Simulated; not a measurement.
ZnO, ZnS, ZnSe: one prototype (honeycomb monolayer), with O, S, Se on the same site. Each was relaxed with r2SCAN in a PAW code, and the gaps are read on those cells (d direct, i indirect). Simulated, non-magnetic, generated structures, which need not be known phases.

```
compound  a (Å)  gap, PBE (eV)  gap, r2SCAN (eV)  gap, HSE06 (eV)
     ZnO  3.241     1.66 d (Γ)        2.06 d (Γ)       3.31 d (Γ)
     ZnS  3.851     2.65 d (Γ)        3.21 d (Γ)       3.93 d (Γ)
```

Task: Fill in the row for ZnSe.

Result:
```tsv
compound	a (Å)	gap, PBE (eV)	gap, r2SCAN (eV)	gap, HSE06 (eV)
ZnSe	4.054	1.87 i (K → Γ)	2.46 d (Γ)	3.09 d (Γ)
```
Zn is surrounded by 3 Se at 2.34 Å; Se is surrounded by 3 Zn at 2.34 Å.

The runs are scalar-relativistic, without spin-orbit coupling.

The meshes of the hybrids are coarse, so their gaps aren't converged to the digits shown.

Time and hardware: 15 timed runs behind this (inputs of 2 atoms) needed 3.8 to 51 s of wall time each (median 13 s), on 2 threads of AMD EPYC 7R13 (Zen 3), plus one NVIDIA H100 GPU for 9 of the runs. The hosts were shared, so the times are rough. The program was a development build.
